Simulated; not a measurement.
# ThOs₂ in the MgCu2-type structure

Level of theory: DFT, PBE, scalar-relativistic, no spin polarisation; plane waves to 420 eV with PAW datasets, 8×8×8 k-mesh, Gaussian smearing of 0.05 eV. The datasets are the program's generated set soft_2.

```
Th Os
1.0
     0.00000    3.86160    3.86160
     3.86160    0.00000    3.86160
     3.86160    3.86160    0.00000
Th Os
2 4
Direct
  0.75000 0.75000 0.75000
  0.50000 0.50000 0.50000
  0.12500 0.12500 0.12500
  0.62500 0.12500 0.12500
  0.12500 0.62500 0.12500
  0.12500 0.12500 0.62500
```

The start was a prototype's sites filled with these elements; the Crystallography Open Database holds the compound in this structure.

The run above is the reference. The same cell was run again with other input settings; several of them aren't fit for production, so the rows show the settings' effect and aren't properties of the material.

| keys changed | outcome | ΔE (meV/atom) | P (GPa) | gap on the mesh (eV) | cell moment (μB) | largest force component (eV/Å) | SCF iterations | rough core-seconds | new warnings |
| --- | --- | --- | --- | --- | --- | --- | --- | --- | --- |
| none (reference) | converged | 0.0 | 0.0 | metal | – | 0.000 | – | – | – |
| hamiltonian.hubbard: {"sites": [{"species": "Os", "l": "d", "u_eff": 5.0}], "double_counting": "amf"}; scf.algorithm: "direct_min" | converged | – | 1.3 | metal | – | 0.000 | 9 | 130 | filled band counts differ across k points |
| scf.convergence.dr2_threshold: 1e-11; kpoints.mp_grid.grid: [8, 8, 8] → [10, 10, 10]; scf.occupations.method: "gaussian" → "cold"; scf.occupations.width: 0.05 → 0.2 | converged | -0.2 | 0.0 | metal | – | 0.000 | 9 | 27 | – |
| hamiltonian.hubbard: {"sites": [{"species": "Th", "l": "f", "u_eff": 2.0}], "double_counting": "amf"}; basis.ecutrho_ratio: 4 → 12 | converged | – | 0.0 | metal | – | 0.000 | 9 | 20 | filled band counts differ across k points |
| basis.xc_grid: 1; scf.occupations.method: "gaussian" → "cold"; scf.occupations.width: 0.05 → 0.2 | converged | -1.0 | 0.0 | metal | – | 0.000 | 7 | 10 | – |
| scf.algorithm: "density_mixing" | converged | 0.0 | 0.0 | metal | – | 0.000 | 7 | 11 | – |
| scf.eigensolver.kind: "davidson" | converged | 0.0 | 0.0 | metal | – | 0.000 | 8 | 18 | – |

These changes also left energy (to 0.1 meV/atom), pressure, gap, moment and forces as in the reference: scf.n_extra_bands: 2; scf.initial_density.chi_scale: 0.0; scf.occupations.method: "gaussian" → "methfessel_paxton"; scf.occupations.width: 0.05 → 0.005.

ΔE is the energy with the smearing extrapolated to zero. It is left out where the change alters the Hamiltonian or the spin treatment. The varied runs start from atomic densities (corrected by the program's trained start where that serves), with the default search for lower states unless a row changes it.

**Question.** What happens with these changes: kpoints.mp_grid.grid: [8, 8, 8] → [4, 4, 4]?

**Answer.** outcome converged, ΔE (meV/atom) -1.2, P (GPa) -0.3, gap on the mesh (eV) metal, largest force component (eV/Å) 0.000, SCF iterations 6, rough core-seconds 5.

Changing scf.algorithm only steers the path to self-consistency, so the energy stays within 0.5 meV/atom.

Changing scf.eigensolver.kind only steers the path to self-consistency, so the energy stays within 0.5 meV/atom.

1 further run (cut off, refused for memory, with changed atoms or starts, or in doubt) is left out.

Of the reference: These numbers lack spin–orbit coupling.

Hardware for the timed runs behind this: 4 threads of Arm Neoverse V1. The hosts were shared, and the program was a development build.
